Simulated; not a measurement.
## Th on a Te site in ThTe, calculated

Computed with a plane-wave PAW code (scalar-relativistic, PAW set soft_2): PBE, no spin polarisation, 420 eV cutoff, k-mesh 3×3×3.

The relaxed host crystal (no gap at this level of theory):

```
Th Te
1.0
     3.85691    0.00000    0.00000
     0.00000    3.85691    0.00000
     0.00000    0.00000    3.85691
Th Te
1 1
Direct
  0.00000 0.00000 0.00000
  0.50000 0.50000 0.50000
```

Supercell of 32 atoms, rows of the matrix [[0,-2,-2],[2,0,-2],[2,-2,0]] times the cell vectors; Th on a Te site at (0.500, 0.500, 0.500) in fractions of the cell above. Atoms are relaxed at the host's cell.

Distances from the Th atom (Å), by shell of the perfect crystal:

```csv
shell,perfect crystal,"relaxed, charge 0"
8 Th,3.34,3.40
6 Te,3.86,3.81
```

```csv
charge,gap of the cell on the mesh (eV)
0,0.00
```

Formation energy of the neutral defect: 3.59 eV, taking atoms from and to the elements' standard states (no corrections for gases), so it belongs to those chemical potentials alone.

Caveats: small supercell, so energies and levels can be off by tenths of an eV; the atoms kept the symmetry of the start, so a distorted state could lie lower.

The antisite Th pushes its eight Th neighbours outward, from 3.34 to 3.40 Å, while the six Te atoms of the next shell move in from 3.86 to 3.81 Å. Both shifts follow from replacing an anion with a large, electropositive cation. The Th-Th contacts remain shorter than in elemental thorium, so the site is probably still compressed, with the surrounding lattice limiting the expansion. The Te atoms now face a cation instead of another anion and are drawn inward, though they stay too far away for normal Th-Te bonds.

The loss of favourable Th-Te bonding, together with this crowding, probably accounts for much of the 3.59 eV cost. Because the host is metallic, the extra Th valence electrons can enter states of mainly Th d character and be screened, so the defect should not be read as a donor with an ionisation level. In equilibrium with ThTe, Th-rich conditions would lower the formation energy and Te-rich conditions would raise it, as expected for a defect that adds Th and removes Te.

Wall times, where recorded: PBE cell relaxation (2 atoms), 3 s; PBE single point (32 atoms), 29 s; PBE relaxation (32 atoms), 2.1 min. They ran on 8 threads of Arm Neoverse N1. Launch command: `dft run input.yaml --threads 8 --pin off --max-ram 14336MiB --backend cpu --events-out ev --progress --plain --runs-dir out`. This isn't a like-for-like benchmark. The machines were shared with other jobs. The program was a development build.
